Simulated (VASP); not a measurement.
# HO: relaxation of the atoms

HO, molecule in box, 2 atoms in the cell. PBE; PAW potentials O, H (PBE set).

## Input

INCAR:
```
  ALGO = Normal
  EDIFF = 1E-6
  EDIFFG = -0.01
  ENCUT = 500
  GGA = PE
  IBRION = 2
  ISIF = 2
  ISMEAR = 0
  ISPIN = 2
  LASPH = T
  LCHARG = F
  LORBIT = 11
  LREAL = F
  LWAVE = F
  MAGMOM = 0.5 0.5
  NCORE = 2
  NELM = 100
  NSW = 80
  NUPDOWN = 1
  PREC = Accurate
  SIGMA = 0.02
```

KPOINTS:
```
k-points
0
Gamma
  1 1 1
```

POSCAR:
```
HO
1.0
    9.0000000000      0.0000000000      0.0000000000
    0.0000000000      8.0000000000      0.0000000000
    0.0000000000      0.0000000000      8.0000000000
O H
1 1
Direct
    0.5588580000      0.4936110000      0.5010450000
    0.4444150000      0.4988680000      0.4994610000
```

Commands:
```
cat potpaw_PBE.64/O/POTCAR potpaw_PBE.64/H/POTCAR > POTCAR
mpirun -np 4 vasp_gam > vasp.out
```

## Result

- Ionic steps: 7
- SCF steps in all: 268

Ionic steps:

| Step | Energy (eV) | Largest force (eV/A) | SCF steps |
|---|---|---|---|
| 1 | -7.71270 | 1.7077 | 46 |
| 2 | -7.30481 | 8.6560 | 31 |
| 3 | -7.75230 | 0.1044 | 25 |
| 4 | -7.75244 | 0.0177 | 23 |
| 5 | -7.75243 | 0.0218 | 27 |
| 6 | -7.75240 | 0.0588 | 35 |
| 7 | -7.75244 | 0.0004 | 81 |

VASP 6.6.1 took 329 s on 4 cores (Intel Xeon Platinum 8259CL @ 2.50GHz (Skylake/Cascade Lake)), a shared host.
